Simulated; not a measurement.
# GdCu2Si2 (ThCr2Si2 type): exact exchange against the cheap answer

One table from this session's results is given with a row withheld; the runs are named, their logs left out.

Program: an electronic-structure code. Level of theory: DFT at several levels, plane waves, PAW. These are calculated values, not measurements.

2 further runs of the same task are left out: 2 set aside as unsound or not needed. Runs told in other sessions of the task aren't counted.

**Starting point**

It takes space group I4/mmm (No. 139, tetragonal). The conventional cell has a = 3.951 Å, b = 3.951 Å, c = 9.847 Å, α = 90.00°, β = 90.00°, γ = 90.00°. Gd (site symmetry 4/mmm) has 8 Si at 3.03 Å and 8 Cu at 3.16 Å in its first shell of neighbours. Cu (site symmetry -4m2) has 4 Si at 2.36 Å in its first shell of neighbours. Si (site symmetry 4mm) has 1 Si at 2.34 Å and 4 Cu at 2.36 Å and 4 Gd at 3.03 Å in its first shell of neighbours.

Structure file:

```xyz
5
Lattice="-1.9754 1.9754 4.9237 1.9754 -1.9754 4.9237 1.9754 1.9754 -4.9237" Properties=species:S:1:pos:R:3 pbc="T T T"
Gd    0.0000    0.0000    0.0000
Cu    0.0000    1.9754    2.4619
Cu    1.9754    0.0000    2.4619
Si    0.0000    0.0000    3.7558
Si    0.0000    0.0000    6.0917
```

An earlier run on this cell at PBE+U (U_eff = 6 eV on Gd 4f) gave 5.61 GPa at 15.371 Å³/atom (8×8×8 mesh), no gap, spin moments in the atoms' spheres Gd 7.07 μB. The cell is compressed at this level.

The cell stays fixed from here on.

Levels to run, all on a 6×6×6 mesh: PBE with U = 6 eV on Gd 4f; PBE; PBE0 form (fraction 0.4); HSE06 form (fraction 0.2); PBE0 form (fraction 0.05); r²SCANh. Hardware: 8 threads of Arm Neoverse V2, shared host.

The first run:

Input file input.yaml:

```yaml
crystal:
  lattice:
    - [-1.9754365213, 1.9754365213, 4.9237325485]
    - [1.9754365213, -1.9754365213, 4.9237325485]
    - [1.9754365213, 1.9754365213, -4.9237325485]
  atoms:
    - { symbol: Gd, position: [0.0, 0.0, 0.0], spin: 7.78 }
    - { symbol: Cu, position: [0.75, 0.25, 0.5] }
    - { symbol: Cu, position: [0.25, 0.75, 0.5] }
    - { symbol: Si, position: [0.381398267, 0.381398267, 0.0] }
    - { symbol: Si, position: [0.618601733, 0.618601733, 0.0] }
basis:
  ecutwfc: 420
  ecutrho_ratio: 4
kpoints:
  mp_grid: { grid: [6, 6, 6] }
hamiltonian:
  xc: pbe
  hubbard: { sites: [{ species: Gd, l: f, u_eff: 6.0 }] }
scf:
  occupations: { method: gaussian, width: 0.05 }
  lower_state_search: "off"
output:
  forces: true
  stress: true
  eigenvalues: true
  populations: true
  hubbard: { sites: [{ species: Gd, l: f }] }
  write_density: true
  write_potential: true
  elf: true
  volumetric_format: npy
magnetization:
  spin_polarized: true
checkpoint:
  read: start.run
  write: ck
  compress: false
  write_wavefunctions: false
  write_every: 100000
```

It reads its starting density from start.run, saved by an earlier run on this cell.

The run is started by

```sh
$ dft run input.yaml --threads 8 --pin off --max-ram 12288MiB --backend cpu --events-out ev --progress --plain --runs-dir out
```

Among the steps run: PBE with U = 6 eV on Gd 4f; PBE; PBE0 form (fraction 0.4); HSE06 form (fraction 0.2); PBE0 form (fraction 0.05); r²SCANh.

One table of the session follows, with a row left open; its other results are not shown here.

| level | pressure (GPa) | largest spin moment (μB) |
| --- | --- | --- |
| PBE with U = 6 eV on Gd 4f | 5.5 | 7.06 |
| PBE | ? | ? |
| PBE0 form (fraction 0.4) | 4.5 | 7.06 |
| HSE06 form (fraction 0.2) | 4.8 | 7.06 |
| PBE0 form (fraction 0.05) | 5.0 | 7.01 |
| r²SCANh | 3.2 | 7.08 |

Estimate the missing values for PBE.

As computed: pressure (GPa): 5.3; largest spin moment (μB): 6.96. In the column «pressure (GPa)» it lies between PBE0 form (fraction 0.05) (5.0) and PBE with U = 6 eV on Gd 4f (5.5).

Limits of these values: «metal» means no gap on the mesh; bands that overlap can still move apart without opening one. Gaps are over this coarse mesh alone, and total energies of different levels can't be compared. The program warned that the SCF threshold is loose for the stress of this hybrid run. For a metal under a hybrid functional this mesh is coarse. Warnings in the runs' records: filled band counts differ across k points, stability check not made, stress scf threshold loose, stress exchange threshold loose.

Run times: 7 timed runs behind this (inputs of 5 atoms) needed 2.9 s to 2 min of wall time each (median 64 s), on 8 threads of Arm Neoverse V2. Of these: PBE+U single point, 2.9 s; PBE single point, 4 s; PBE+U fixed-volume relaxation, 18 s; r2SCANh single point, 2 min. Each time covers all that its run computed. The machines were shared with other jobs. The program was a development build.
